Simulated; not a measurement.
**AlGaP2: further runs on a relaxed guess**

This session takes a relaxed cell of AlGaP2 and sets out to see whether it has a gap, which orbitals make up the states near it and how charge is shared, tighten the relaxation, compute its phonons and locate the band edges and the effective masses.

Program: an electronic-structure code. Level of theory: DFT PBE, scalar-relativistic, plane waves, PAW. These are calculated values, not measurements.

1 further run of the same task is left out (it didn't finish). Runs told in other sessions of the task aren't counted.

## 1. Starting point

Symmetry: R3m, No. 160, trigonal system. Conventional cell: a = 3.894 Å, b = 3.894 Å, c = 19.078 Å, α = 90.00°, β = 90.00°, γ = 120.00°. Al (site symmetry 3m) is surrounded by 4 P at 2.38 Å. Around Ga (site symmetry 3m) lie 4 P at 2.39 Å. Around P (site symmetry 3m) lie 1 Al at 2.38 Å and 3 Ga at 2.39 Å. Around P (site symmetry 3m) lie 3 Al at 2.38 Å and 1 Ga at 2.39 Å.

Coordinates:

```cif
data_structure
_symmetry_space_group_name_H-M 'P 1'
_symmetry_Int_Tables_number 1
_cell_length_a 6.7451
_cell_length_b 6.7451
_cell_length_c 6.7451
_cell_angle_alpha 33.557
_cell_angle_beta 33.557
_cell_angle_gamma 33.557
_cell_volume 83.52
loop_
_atom_site_label
_atom_site_type_symbol
_atom_site_fract_x
_atom_site_fract_y
_atom_site_fract_z
_atom_site_occupancy
Al1 Al 0.49984 0.49984 0.49984 1
Ga1 Ga 0.00010 0.00010 0.00010 1
P1 P 0.62473 0.62473 0.62473 1
P2 P 0.12533 0.12533 0.12533 1
```

The cell was relaxed beforehand at this level, from a generated guess; it is a trial structure. At a tolerance of 0.02 Å it has space group R3m (No. 160); it has 20.88 Å³/atom, an uncorrected energy of -0.53 eV/atom over the elements.

## 2. Bands, states and charges

input.yaml

```yaml
crystal:
  lattice:
    - [1.9471328966, 1.124177702, 6.359377]
    - [-1.9471328966, 1.124177702, 6.359377]
    - [0.0, -2.248355404, 6.359377]
  atoms:
    - { symbol: Al, position: [0.499844, 0.499844, 0.499844] }
    - { symbol: Ga, position: [9.7e-05, 9.7e-05, 9.7e-05] }
    - { symbol: P, position: [0.624726, 0.624726, 0.624726] }
    - { symbol: P, position: [0.125333, 0.125333, 0.125333] }
basis:
  ecutwfc: 420
kpoints:
  mp_grid: { grid: [12, 12, 12] }
  band_path:
    path:
      - [[0.0, 0.0, 0.0], [-0.5, -0.5, -0.5], [-0.5, -0.18749956, -0.81250044]]
      - [[-0.18749956, 0.18749956, -0.5], [0.0, 0.0, -0.5], [0.0, 0.0, 0.0], [0.0, 0.34374978, -0.34374978]]
      - [[-0.34374978, 0.0, -0.65625022], [-0.5, 0.0, -0.5], [0.0, 0.0, 0.0]]
    npoints: 14
hamiltonian:
  xc: pbe
scf:
  occupations: { method: gaussian, width: 0.02 }
  n_extra_bands: 10
output:
  forces: true
  stress: true
  eigenvalues: true
  populations: true
  dos: { projected: true, de: 0.02, nscf_kmesh: { grid: [18, 18, 18] } }
  bader: true
```

On the command line:

```bash
$ dft run input.yaml --threads 1 --pin off --max-ram 3072MiB --backend cpu --events-out ev --progress --plain --runs-dir out
```

The program printed:

```text
Warning: RAYON_NUM_THREADS=1 ignored (pool sized by the plan → 1); use --threads N
basis.fft_grid_basis auto: the FFT boxes are laid along the combinations [[1, 0, -1], [0, 1, -1], [0, 0, 1]] of the cell's own vectors, 3.894, 3.894 and 6.745 Å long. The dense box has 27×27×48 points. Along the cell's own vectors, as sized, it would have 48×48×48, 3.16 times as many. Of the 6 symmetry operations that the crystal satisfies within crystal.symmetry.tolerance (time reversal apart; of a slab, those that keep its plane) the dense box along the cell's own vectors carries 6, and the one as laid loses 4 of those. basis.fft_grid_basis: typed keeps the cell's own vectors: state it where this run's energies or levels are differenced outside the engine with another run's, or held beside a run that keeps those vectors.
scf.n_extra_bands = 10 over 13 filled bands (N_el = 26.0): the run solves 23 bands
Engine: dft, x86_64-unknown-linux-gnu
Pseudopotentials: kind: paw
Pseudopotential: Al, paw, valence charge 3, recommended cutoff 420 eV (normal), Al.paw
Pseudopotential: Ga, paw, valence charge 13, recommended cutoff 420 eV (normal), Ga.paw
Pseudopotential: P, paw, valence charge 5, recommended cutoff 420 eV (normal), P.paw
Functional definition: PBE
  parameter kappa = 0.804
  parameter beta = 0.06672455060314922
  exchange = pbe_x(kappa = kappa, mu = beta*pi^2/3)
  correlation = pbe_c(beta = beta)
Crystal: 4 atoms, lattice volume = 83.521 Å³
Basis set: ecut = 420 eV, 1665 PW (Γ), FFT grids on a1−a3, a2−a3, a3, exchange–correlation on 54×54×96 points (8 copies of the dense FFT grid, shifted against one another)
Bands: 23, of which v1, the nominal top of the filled ones, is band 13 counted from 1 (12 counted from 0)
Symmetry: 6 space group operations
Space group: R3m (ITA 160), of the structure as read, at distance tolerance 4.4e-5 Å
k-points: 189 of 1728 (time reversal used)
Non-local potential: Al, projectors of the file, l = 0: 2, l = 1: 2, l = 2: 1
Non-local potential: Ga, projectors of the file, l = 0: 2, l = 1: 2, l = 2: 3, l = 3: 1
Non-local potential: P, projectors of the file, l = 0: 2, l = 1: 2, l = 2: 2
PAW form: soft (Blöchl's): semilocal exchange-correlation on the pseudo side does not see the compensation charge
PAW one-centre angular grid: Al, 110 points (default); XC on 64 Gauss nodes
PAW one-centre angular grid: Ga, 590 points (default); XC on 64 Gauss nodes
PAW one-centre angular grid: P, 110 points (default); XC on 64 Gauss nodes
Initial density: superposition of atomic densities (neutral atoms: chi_scale 0, normalization atom), corrected by the library's trained network
Initial wavefunctions: pseudopotential atomic-orbital guess
Functional: x = pbe(κ = 0.804, μ = 0.2195149727645171), c = pbe(β = 0.06672455060314922)
SCF iter   1: F=—  HF=-5833.996938 eV  |F-HF|=—  |Δ(HF+E_count)|=         —  Δρ=1.56e-3  dr2=3.79e-3  ethr=1.77e-3  ⟨swp⟩=6.9  Hψ=26893  notcnv=0  defer=29
preconditioner: auto → none  [insulator: Δε(μ)=1.608 eV  Ē_g=14.441 eV  σ=0.020 eV  W_gap=1.00  n_scr=16 (ndim 8)  ℏωp=20.7 eV  f_vac=0.000  D(μ)=0.00/eV (n_scr^D=0)  ε∞_Penn≈3.1]
SCF iter   2: F=—  HF=-5833.994981 eV  |F-HF|=—  |Δ(HF+E_count)|=   1.96e-3  Δρ=1.07e-3  dr2=8.36e-4  ethr=1.46e-5  ⟨swp⟩=2.4  Hψ=9703  notcnv=0  defer=606
SCF iter   3: F=—  HF=-5833.994788 eV  |F-HF|=—  |Δ(HF+E_count)|=   1.93e-4  Δρ=3.11e-4  dr2=1.35e-4  ethr=3.21e-6  ⟨swp⟩=2.0  Hψ=7296  notcnv=0  defer=606
SCF iter   4: F=—  HF=-5833.994801 eV  |F-HF|=—  |Δ(HF+E_count)|=   1.29e-5  Δρ=1.24e-4  dr2=7.98e-6  ethr=5.19e-7  ⟨swp⟩=2.8  Hψ=5953  notcnv=0  defer=606
SCF iter   5: F=—  HF=-5833.994834 eV  |F-HF|=—  |Δ(HF+E_count)|=   3.35e-5  Δρ=4.50e-5  dr2=5.09e-6  ethr=3.07e-8  ⟨swp⟩=2.0  Hψ=6192  notcnv=0  defer=606
SCF iter   6: F=—  HF=-5833.994833 eV  |F-HF|=—  |Δ(HF+E_count)|=   1.15e-6  Δρ=1.54e-5  dr2=1.90e-7  ethr=1.96e-8  ⟨swp⟩=2.8  Hψ=6107  notcnv=0  defer=606
SCF iter   7: F=-5833.994833 eV  HF=-5833.994833 eV  |F-HF|=4.17e-9  |Δ(HF+E_count)|=   2.57e-7  Δρ=2.44e-6  dr2=4.35e-9  ethr=3.85e-10  ⟨swp⟩=10.9  Hψ=24152  notcnv=0
SCF 1 converged in 7 iterations: F = -5833.994833 eV  dr2 = 4.35e-9
NSCF: frozen V_eff on 101 k-points
NSCF: frozen V_eff on 580 k-points
SCF converged after 7 iterations
Free energy (F): -5833.994833 eV
Harris-Foulkes:  -5833.994833 eV  (|F-HF|=4.17e-9)
Internal energy: -5833.994833 eV  (E = F + TS)
E sigma→0 (E₀):  -5833.994833 eV
Fermi energy:    6.568549 eV
--- Per-component energies (eV) ---
  E_band       = -68.024187
  E_kinetic    = 278.459362
  E_local      = -2666.303526  (includes V_loc(G=0)·N_el)
  E_nonlocal   = 503.395220
  E_hartree    = 1227.682882
  E_xc         = -231.511542
  E_vxc        = -208.030118  (∫ρ·V_xc dr)
  E_paw        = -3595.544250  (= ΣΔE_a)
  E_vpaw       = -430.910323  (= ΣTr[D̂ρ^β])
  E_aug_tail   = -0.000098  (compensation charges beyond the density's cutoff)
  E_ewald      = -1350.172883
  E_smearing   = -0.000000  (= −TS)
  E_closure    = -0.000000  (closes the sum)
  Σ components = -5833.994833   (vs F -5833.994833, Δ=0.00e0)
--- Forces (eV/Å), atoms counted from 1 ---
  atom   1  Al     0.00000000     0.00000000    -0.00386640
  atom   2  Ga     0.00000000     0.00000000    -0.00312023
  atom   3  P     -0.00000000     0.00000000     0.00466661
  atom   4  P      0.00000000     0.00000000     0.00232202
  max |Σ_I F_I| component: 2.01e-6 eV/Å
--- Stress (GPa, compression-positive) ---
        0.022642       0.000000      -0.000000
        0.000000       0.022642       0.000000
       -0.000000       0.000000       0.012618
  P = ⅓ Tr σ = 0.0193 GPa (0.193 kbar)
--- Band table (eV; the first three rows and the last of 189) ---
  k-point 0: bands = ["-8.5652", "-8.5167", "-8.5167", "-8.4402", "-8.4402", "-6.0785", "-4.2549", "-0.1902", "4.8170", "4.8170", "5.7309", "5.7601", "5.7601", "7.5027", "8.5126", "9.9517", "9.9517", "9.9524", "10.4991", "10.4991", "13.9563", "14.9024", "14.9024"]
  k-point 1: bands = ["-8.5650", "-8.5185", "-8.5144", "-8.4415", "-8.4400", "-6.0037", "-4.2063", "-0.1320", "4.3078", "4.7315", "5.1150", "5.6006", "5.6335", "8.0482", "8.9201", "9.8327", "10.1884", "10.1954", "10.3641", "10.7405", "14.0935", "14.3943", "14.8532"]
  k-point 2: bands = ["-8.5664", "-8.5216", "-8.5083", "-8.4447", "-8.4390", "-5.7832", "-4.0697", "0.0229", "3.3323", "3.9979", "4.5228", "5.2270", "5.3276", "8.6283", "9.2950", "9.7053", "10.5801", "10.7637", "10.9489", "11.4042", "13.4743", "13.9355", "14.7861"]
  k-point 188: bands = ["-8.5661", "-8.5167", "-8.5167", "-8.4402", "-8.4402", "-5.5563", "-5.1839", "1.9956", "2.5761", "5.0627", "5.0627", "5.3631", "5.3631", "8.0412", "8.7244", "10.5981", "10.5981", "10.7122", "10.7122", "11.9522", "12.4946", "14.1035", "14.1035"]
--- Löwdin populations: 4 sites ---
  site symbol       q [e]
     0     Al      2.6094
     1     Ga     12.9374
     2      P      5.0892
     3      P      5.2550
  spilling = 0.004194 (of n_electrons = 26.000000)
--- Bader charges: 4 sites ---
  site symbol  charge [e]  shift [e]
     0     Al      2.0865     0.0006
     1     Ga      0.8420     0.0009
     2      P     -1.1526     0.0009
     3      P     -1.7759     0.0006
  estimated error of the sums over rays = 4.9e-4 e
```

Run time: 99 s. Hardware: 1 thread of Intel Xeon 6975P-C (Granite Rapids), shared host; peak memory 0.9 GiB.

By site:

| atom | Löwdin electrons | Bader charge (e) | Bader volume (Å³) |
| --- | --- | --- | --- |
| Al1 | 2.61 | +2.09 | 7.0 |
| Ga2 | 12.94 | +0.84 | 15.6 |
| P3 | 5.09 | -1.15 | 28.2 |
| P4 | 5.25 | -1.78 | 32.6 |

From bands.tsv, the levels nearest the gap at the path's corners, in eV from the valence-band top:

```
point  band 10  band 11  band 12  band 13  band 14  band 15  band 16  band 17
    Γ    -0.94    -0.03     0.00     0.00     1.74     2.75     4.19     4.19
    T    -0.70    -0.70    -0.40    -0.40     2.28     2.96     4.84     4.84
   H2    -3.44    -3.36    -1.85    -1.82     2.64     3.14     5.48     5.80
   H0    -3.44    -3.36    -1.85    -1.82     2.64     3.14     5.48     5.80
    L    -2.96    -2.76    -1.79    -1.69     2.53     2.72     5.01     5.11
    Γ    -0.94    -0.03     0.00     0.00     1.74     2.75     4.19     4.19
   S0    -3.67    -3.21    -2.03    -1.73     2.51     3.96     4.55     5.83
   S2    -3.67    -3.21    -2.03    -1.73     2.51     3.96     4.55     5.83
    F    -2.33    -2.32    -0.93    -0.92     1.62     1.78     2.54     4.74
    Γ    -0.94    -0.03     0.00     0.00     1.74     2.75     4.19     4.19
```

Highest filled and lowest empty level along the path:

```
distance (1/Å)  highest filled (eV)  lowest empty (eV)
          0.00                 0.00               1.74
          0.14                -0.06               1.92
          0.28                -0.21               2.12
          0.42                -0.37               2.26
          0.64                -0.43               2.70
          0.93                -1.07               3.18
          1.21                -1.68               2.44
          1.50                -1.82               2.64
          1.63                -1.93               3.11
          1.80                -2.01               3.72
          1.98                -1.83               2.91
          2.17                -1.67               2.53
          2.45                -1.27               2.66
          2.72                -0.49               2.90
          2.99                -0.03               1.87
          3.29                -0.08               2.67
          3.61                -0.44               3.50
          3.92                -1.16               3.19
          4.16                -1.73               2.51
          4.31                -1.52               2.16
          4.45                -1.14               1.88
          4.59                -0.95               1.66
          4.81                -0.89               1.78
          5.09                -0.64               2.24
          5.37                -0.24               2.60
          5.65                 0.00               1.74
```

Counts of states by energy window (eV from the valence-band top), total and by projection:

```
from  to  total  Al 3s  Al 3p  Ga 4s  Ga 4p  P 3s  P 3p
  -8  -7   0.00   0.00   0.00   0.00   0.00  0.00  0.00
  -7  -6   0.29   0.00   0.01   0.12   0.01  0.01  0.13
  -6  -5   1.97   0.26   0.09   0.45   0.10  0.10  0.95
  -5  -4   1.03   0.19   0.06   0.08   0.05  0.10  0.54
  -4  -3   1.53   0.07   0.20   0.04   0.23  0.07  0.91
  -3  -2   2.80   0.07   0.39   0.05   0.42  0.06  1.78
  -2  -1   3.11   0.03   0.38   0.03   0.40  0.03  2.20
  -1   0   1.28   0.01   0.09   0.01   0.14  0.01  1.01
   0   1   0.00   0.00   0.00   0.00   0.00  0.00  0.00
   1   2   0.14   0.00   0.03   0.02   0.03  0.02  0.02
   2   3   1.77   0.08   0.31   0.29   0.27  0.23  0.36
   3   4   2.57   0.32   0.43   0.22   0.35  0.28  0.57
   4   5   3.08   0.18   0.69   0.09   0.73  0.19  0.57
   5   6   2.88   0.12   0.62   0.06   0.65  0.10  0.58
   6   7   2.25   0.11   0.46   0.05   0.41  0.11  0.45
```

A further 14 or so states lie below the table's range.

[end of part 1 of 3]
